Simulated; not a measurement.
All numbers below come from DFT PBE, scalar-relativistic, plane waves, PAW. Settings: cutoff 420 eV, Γ-centred meshes spaced at most about 0.3 Å⁻¹, and about 0.25 Å⁻¹ or finer for metals (2π included), Gaussian smearing. Cells run with spin keep no moment; the others have no spin polarisation.

Temperature and zero-point effects are left out.

Two relaxed structures of ScIn₄:

A.

Space group Pm-3m (No. 221). a = 5.520 Å, b = 5.520 Å, c = 5.520 Å, α = 90.00°, β = 90.00°, γ = 90.00°
| atom | site | symmetry | x | y | z |
| --- | --- | --- | --- | --- | --- |
| Sc | 1b | m-3m | 0.5000 | 0.5000 | 0.5000 |
| In | 3d | 4/mm.m | 0.5000 | 0.0000 | 0.0000 |
| In | 1a | m-3m | 0.0000 | 0.0000 | 0.0000 |

B.

Space group Pm-3m (No. 221). a = 5.647 Å, b = 5.647 Å, c = 5.647 Å, α = 90.00°, β = 90.00°, γ = 90.00°
| atom | site | symmetry | x | y | z |
| --- | --- | --- | --- | --- | --- |
| Sc | 1a | m-3m | 0.0000 | 0.0000 | 0.0000 |
| In | 3d | 4/mm.m | 0.5000 | 0.0000 | 0.0000 |
| In | 1b | m-3m | 0.5000 | 0.5000 | 0.5000 |

Problem. Which arrangement of the elements on these sites is preferred, and by what margin?

Solution. B is lower, by 165 meV/atom. The two share one framework of sites and differ in which element sits where. A has space group Pm-3m (No. 221), 33.6 Å³/atom and no gap on its mesh; B has space group Pm-3m (No. 221), 36.0 Å³/atom and no gap. Counting all near atoms (those within 1.25 times the shortest distance at each site; a plus sign parts nearer from farther groups; a slash parts the counts of unlike sites), A has Sc 12+8, In 2/6 and B has Sc 6, In 2/12+8. The lower one is the more open, so pressure narrows the difference. Even the lower one lies +0.40 eV/atom against the reference forms of the elements (uncorrected), so neither is stable at this level. Both come from invented guesses. The lowest form computed isn't among them: it has Sc and In ordered on fcc sites, space group P-1 (No. 2), 24.7 Å³/atom and lies 0.55 eV/atom below the best shown.
